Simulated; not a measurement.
# Orderings of TiMo on the bcc lattice

Method: DFT PBE, scalar-relativistic, plane waves, PAW. All cells share a 420 eV cutoff and Γ-centred k meshes spaced about 0.3 Å⁻¹ or finer (0.25 for metals, 2π included). No spin polarisation.

These are static total energies at zero pressure. Each row is a relaxed arrangement of Ti and Mo on shared sites of the bcc type. The column n gives the unlike atoms among the 8 nearest shared sites, averaged over those sites; energies count from the lowest row.

```tsv
row	space group	source	atoms	n (of 8)	V (Å³/atom)	gap on mesh (eV)	ΔE (meV/atom)
1	Cmme (No. 67)	invented	8	1.00	16.40	0	98
2	Cmme (No. 67)	invented	4	2.00	16.36	0	60
3	P4/nmm (No. 129)	invented	4	4.00	16.25	0	?
4	Cmmm (No. 65)	invented	2	4.00	15.96	0	0
5	Fd-3m (No. 227)	invented	4	4.00	16.02	0	13
6	Pm-3m (No. 221)	invented	2	8.00	15.85	0	47
```

The cell of row 3:

```yaml
crystal:
  lattice:
    - [3.15387, 0.00000, 0.00000]
    - [0.00000, 3.15387, 0.00000]
    - [0.00000, 0.00000, 6.53377]
  atoms:
    - { symbol: Ti, position: [0.50000, 0.00000, 0.86192] }
    - { symbol: Ti, position: [0.00000, 0.50000, 0.13808] }
    - { symbol: Mo, position: [0.50000, 0.00000, 0.38441] }
    - { symbol: Mo, position: [0.00000, 0.50000, 0.61559] }
```

Task: Take rows 1 and 6 to fix a model with nearest pairs alone, and estimate the missing value.

Result: The slope is (47 − 98)/(8.00 − 1.00) = -7.29 meV/atom for each unlike neighbour. At n = 4.00 that gives 98 + (-7.29) × (4.00 − 1.00) = 76 meV/atom. The computed value is 5 meV/atom, so the model is off by +71. Nearest pairs aren't enough here: farther pairs and the strain of relaxing around atoms of unlike size count too.

For metals, differences of a few meV/atom aren't resolved. Only small cells were tried. Some types were kept out of the candidates beforehand, so the set may lack a known form.

Wall times, where recorded: PBE cell relaxation (12 runs, 2 to 8 atoms), 4.5 s to 5.1 min each on one thread; PBE phonon run, 33 min on 3 threads. They ran on Arm Neoverse V1. Launch command of the longest: `dft run input.yaml --threads 3 --pin off --max-ram 7680MiB --backend cpu --events-out ev --progress --plain --runs-dir out`. This isn't a like-for-like benchmark. The hosts were shared, so the times are rough. The program was a development build.
